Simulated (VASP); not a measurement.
# BaO in VASP: one cell, several levels of theory

Aim: gap, levels, forces and stress of rocksalt BaO, under -0.9 % biaxial strain in x and y, free along z at fixed geometry. Runs: PBE, r2SCAN. The results are then set beside those of the unnamed code for the same cell.

The runs shown are made with VASP 6.6.1. PAW datasets, plane waves. Computed at 0 K without zero-point motion; spin polarisation is off.

### Step 1. The system as given

The cell comes from an earlier relaxation with r2SCAN in another program, then strained, with the atoms relaxed again.

It is tetragonal, I4/mmm (No. 139); a = 3.886 Å, c = 5.581 Å in the conventional setting, 21.07 Å³ an atom. Ba has 6 O at 2.75–2.79 Å; O has 6 Ba at 2.75–2.79 Å.

The structure in full:

```cif
data_structure
_symmetry_space_group_name_H-M 'I4/mmm'
_symmetry_Int_Tables_number 139
_cell_length_a 3.8860
_cell_length_b 3.8860
_cell_length_c 5.5806
_cell_angle_alpha 90.000
_cell_angle_beta 90.000
_cell_angle_gamma 90.000
_cell_volume 84.27
loop_
_atom_site_label
_atom_site_type_symbol
_atom_site_symmetry_multiplicity
_atom_site_Wyckoff_symbol
_atom_site_fract_x
_atom_site_fract_y
_atom_site_fract_z
_atom_site_occupancy
Ba1 Ba 2 a 0.00000 0.00000 0.00000 1
O1 O 2 b 0.50000 0.50000 0.00000 1
```

### Step 2. PBE at this geometry

Input file INCAR:

```
ENCUT = 520.000000
SIGMA = 0.020000
EDIFF = 1.00e-07
GGA = PE
PREC = Accurate
IBRION = -1
ISIF = 2
ISMEAR = -1
NBANDS = 15
NELM = 120
NSW = 0
LASPH = .TRUE.
LCHARG = .FALSE.
LWAVE = .FALSE.
LREAL = .FALSE.
```

Input file KPOINTS:

```
KPOINTS created by Atomic Simulation Environment
0
Gamma
8 8 8
0 0 0
```

Input file KPOINTS_OPT:

```
special points
6
Reciprocal
0.0000000000 0.0000000000 0.0000000000 1
0.5000000000 0.0000000000 0.5000000000 1
0.6250000000 0.2500000000 0.6250000000 1
0.3750000000 0.3750000000 0.7500000000 1
0.5000000000 0.5000000000 0.5000000000 1
0.5000000000 0.2500000000 0.7500000000 1
```

Input file POSCAR:

```
Ba O
 1.0000000000000000
     0.0000000000000000    2.7478267818000002    2.7902908235999999
     2.7478267818000002    0.0000000000000000    2.7902908235999999
     2.7478267818000002    2.7478267818000002    0.0000000000000000
 Ba  O
   1   1
Cartesian
  0.0000000000000000  0.0000000000000000  0.0000000000000000
  2.7478267818000002  2.7478267818000002  2.7902908235999999
```

Potentials: the recommended PBE PAW datasets, 16 valence electrons in the neutral cell.

On the command line:

```
> mpirun -np 1 vasp_std
```

Standard output, without the iteration lines:

```text
POSCAR found type information on POSCAR BaO
 POSCAR found :  2 types and       2 ions
 LDA part: xc-table for (Slater+PW92), standard interpolation
 POSCAR, INCAR and KPOINTS ok, starting setup
 FFT: planning ... GRIDC
 FFT: planning ... GRID_SOFT
 FFT: planning ... GRID
 WAVECAR not read
 entering main loop
 Start KPOINTS_OPT (optional k-point list driver)
k-point batch [1-6\6]
```

OSZICAR:

```text
N       E                     dE             d eps       ncg     rms          rms(c)
DAV:   1     0.771493954746E+02    0.77149E+02   -0.77825E+03  1770   0.984E+02
DAV:   2    -0.105762677633E+02   -0.87726E+02   -0.78357E+02  2493   0.201E+02
DAV:   3    -0.143646093641E+02   -0.37883E+01   -0.37627E+01  2210   0.416E+01
DAV:   4    -0.144067139818E+02   -0.42105E-01   -0.42098E-01  2155   0.452E+00
DAV:   5    -0.144074864765E+02   -0.77249E-03   -0.77249E-03  2129   0.532E-01    0.961E+00
DAV:   6    -0.120333220997E+02    0.23742E+01   -0.87195E+00  1854   0.220E+01    0.627E+00
DAV:   7    -0.118062192357E+02    0.22710E+00   -0.62790E-01  2009   0.626E+00    0.225E+00
DAV:   8    -0.117819485887E+02    0.24271E-01   -0.10064E-01  2225   0.320E+00    0.533E-01
DAV:   9    -0.117816774190E+02    0.27117E-03   -0.94950E-03  2036   0.922E-01    0.161E-01
DAV:  10    -0.117829124767E+02   -0.12351E-02   -0.25888E-03  1875   0.398E-01    0.480E-02
DAV:  11    -0.117828899595E+02    0.22517E-04   -0.16098E-04  2253   0.108E-01    0.253E-02
DAV:  12    -0.117828974887E+02   -0.75293E-05   -0.22059E-05  1924   0.409E-02    0.388E-03
DAV:  13    -0.117828970317E+02    0.45701E-06   -0.13205E-06  2295   0.102E-02    0.162E-03
DAV:  14    -0.117828972590E+02   -0.22728E-06   -0.56913E-07  1945   0.610E-03    0.114E-03
DAV:  15    -0.117828972439E+02    0.15155E-07   -0.63838E-08  1329   0.194E-03
   1 F= -.11782897E+02 E0= -.11782897E+02  d E =-.122005E-12
       N       E                     dE             ncg
DAV:   1     0.133277245978E+04   -0.33425E+04      180
DAV:   2     0.803608051673E+03   -0.52916E+03      243
DAV:   3     0.783201450553E+03   -0.20407E+02      259
DAV:   4     0.782977510751E+03   -0.22394E+00      187
DAV:   5     0.782973337229E+03   -0.41735E-02      244
DAV:   6     0.782973294320E+03   -0.42909E-04      215
DAV:   7     0.782973293511E+03   -0.80939E-06      236
DAV:   8     0.782973293494E+03   -0.16591E-07      161
```

The lines after F= are the extra pass for the points of KPOINTS_OPT, at fixed density; their E is not a total energy.

OUTCAR, selected sections:

```text
k-points           NKPTS =     59   k-points in BZ     NKDIM =     59   number of bands    NBANDS=     15

   NELECT =      16.0000    total number of electrons

   dimension x,y,z NGX =    30 NGY =   30 NGZ =   30
   dimension x,y,z NGXF=    60 NGYF=   60 NGZF=   60

  energy-cutoff  :      520.00
  volume of cell :       42.14
      direct lattice vectors                 reciprocal lattice vectors
     0.000000000  2.747826782  2.790290824    -0.181961979  0.181961979  0.179192791
     2.747826782  0.000000000  2.790290824     0.181961979 -0.181961979  0.179192791
     2.747826782  2.747826782  0.000000000     0.181961979  0.181961979 -0.179192791

 k-points in reciprocal lattice and weights: KPOINTS created by Atomic Simulation Env
   0.00000000  0.00000000  0.00000000       0.002
   0.12500000  0.00000000  0.00000000       0.016
   0.25000000  0.00000000  0.00000000       0.016
   0.37500000  0.00000000  0.00000000       0.016
   0.50000000  0.00000000  0.00000000       0.008
   0.12500000  0.12500000  0.00000000       0.004
   0.25000000  0.12500000  0.00000000       0.016
   0.37500000  0.12500000  0.00000000       0.016
[... 51 more k-points ...]

 E-fermi :   2.4556

 k-point     1 :       0.0000    0.0000    0.0000
  band No.  band energies     occupation
      1     -23.9786      2.00000
      2     -13.1075      2.00000
      3      -8.4789      2.00000
      4      -8.4715      2.00000
      5      -8.4715      2.00000
      6       1.5228      2.00000
      7       1.5967      2.00000
      8       1.5967      2.00000
      9       5.5069      0.00000
     10       6.5395      0.00000
     11       6.6505      0.00000
     12       6.6505      0.00000
     13       8.7977      0.00000
     14       9.0106      0.00000
     15      11.9164      0.00000

 k-point     2 :       0.1250    0.0000    0.0000
  band No.  band energies     occupation
      1     -23.9413      2.00000
      2     -13.2169      2.00000
      3      -8.5152      2.00000
      4      -8.4930      2.00000
      5      -8.4868      2.00000
      6       1.2278      2.00000
      7       1.3554      2.00000
      8       1.3886      2.00000
      9       6.1387      0.00000
     10       6.5005      0.00000
     11       6.8771      0.00000
     12       6.9378      0.00000
     13       9.2000      0.00000
     14       9.4176      0.00000
     15      12.8798      0.00000

 k-point     3 :       0.2500    0.0000    0.0000
  band No.  band energies     occupation
      1     -23.8487      2.00000
      2     -13.4815      2.00000
      3      -8.6011      2.00000
      4      -8.5388      2.00000
      5      -8.5228      2.00000
      6       0.6015      2.00000
      7       0.9261      2.00000
      8       0.9456      2.00000
      9       6.3964      0.00000
     10       7.6728      0.00000
     11       7.7177      0.00000
     12       7.7540      0.00000
     13      10.2016      0.00000
     14      10.4205      0.00000
     15      14.9604      0.00000

 k-point     4 :       0.3750    0.0000    0.0000
  band No.  band energies     occupation
      1     -23.7527      2.00000
      2     -13.7471      2.00000
      3      -8.6796      2.00000
      4      -8.5823      2.00000
      5      -8.5575      2.00000
      6       0.0942      2.00000
      7       0.5597      2.00000
      8       0.5627      2.00000
      9       6.6730      0.00000
     10       8.6369      0.00000
     11       8.6695      0.00000
     12       9.3976      0.00000
     13      11.4774      0.00000
     14      11.6653      0.00000
     15      15.8506      0.00000

 k-point     5 :       0.5000    0.0000    0.0000
  band No.  band energies     occupation
      1     -23.7119      2.00000
      2     -13.8574      2.00000
      3      -8.7101      2.00000
      4      -8.5997      2.00000
      5      -8.5715      2.00000
      6      -0.0948      2.00000
      7       0.4172      2.00000
      8       0.4209      2.00000
      9       6.8689      0.00000
     10       9.0946      0.00000
     11       9.1342      0.00000
     12      10.1629      0.00000
     13      12.4147      0.00000
     14      12.5611      0.00000
     15      15.4281      0.00000

 k-point     6 :       0.1250    0.1250    0.0000
  band No.  band energies     occupation
      1     -23.9309      2.00000
      2     -13.2218      2.00000
      3      -8.5599      2.00000
      4      -8.5599      2.00000
      5      -8.4722      2.00000
      6       0.8775      2.00000
      7       1.5776      2.00000
      8       1.5776      2.00000
      9       5.9177      0.00000
     10       6.2339      0.00000
     11       7.2692      0.00000
     12       7.2692      0.00000
     13       9.2195      0.00000
     14       9.5244      0.00000
     15      13.1090      0.00000

 k-point     7 :       0.2500    0.1250    0.0000
  band No.  band energies     occupation
      1     -23.8587      2.00000
      2     -13.3880      2.00000
      3      -8.6495      2.00000
      4      -8.6360      2.00000
      5      -8.5696      2.00000
      6       0.5334      2.00000
      7       1.3038      2.00000
      8       1.3800      2.00000
      9       5.7041      0.00000
     10       7.1254      0.00000
     11       7.9973      0.00000
     12       8.0516      0.00000
     13       9.8336      0.00000
     14      10.3141      0.00000
     15      14.7908      0.00000

 k-point     8 :       0.3750    0.1250    0.0000
  band No.  band energies     occupation
      1     -23.7642      2.00000
      2     -13.6211      2.00000
      3      -8.7600      2.00000
      4      -8.6888      2.00000
      5      -8.6713      2.00000
      6       0.3537      2.00000
      7       0.8065      2.00000
      8       0.9706      2.00000
      9       6.0980      0.00000
     10       7.9721      0.00000
     11       8.9392      0.00000
     12       9.2446      0.00000
     13      11.1104      0.00000
     14      11.2868      0.00000
     15      15.9964      0.00000

[... the tables of k-points 9 to 59 left out ...]

  Total        1.1346399      1.1346399      0.7134737      0.0000000     -0.0000000      0.0000000
  in kB       43.1430118     43.1430118     27.1287863      0.0000000     -0.0000000      0.0000000
  external PRESSURE =      37.8049366 kB  Pullay stress =       0.0000000 kB

 POSITION                                       TOTAL-FORCE (eV/Angst)
 -----------------------------------------------------------------------------------
      0.00000      0.00000      0.00000        -0.000000      0.000000      0.000000
      2.74783      2.74783      2.79029         0.000000     -0.000000     -0.000000
 -----------------------------------------------------------------------------------
    total drift:                                0.000000      0.000000      0.000000

  FREE ENERGIE OF THE ION-ELECTRON SYSTEM (eV)
  ---------------------------------------------------
  free  energy   TOTEN  =       -11.7828972439 eV

  energy  without entropy=      -11.7828972439  energy(sigma->0) =      -11.78289724
```

Hardware: 1 MPI rank of Intel Xeon Platinum 8488C, shared host.

The levels at the points of KPOINTS_OPT are read from vasprun.xml.

Band energies at the special points (eV, zero at the top of v, the last band that the electrons fill by count):

```
point    v−1      v     c   c+1
    Γ  -0.37  -0.37  3.54  4.57
    X  -0.16   0.00  1.90  5.97
    U  -0.79  -0.15  3.35  6.54
    K  -0.80  -0.25  3.42  6.56
    L  -1.55  -1.55  4.90  7.13
    W  -0.32  -0.22  4.59  4.63
```

Gap with PBE: 1.90 eV, direct (X). Pressure: 3.78 GPa; the forces vanish within 0.01 eV/Å.

(Part 1 of 2 ends here.)

Wall times with 2 atoms in the input: PBE single point, 49 s; r2SCAN single point, 2.5 min. They ran on one MPI rank of Intel Xeon Platinum 8488C. Each time covers all that its run computed. The machines were shared, so the times are rough.
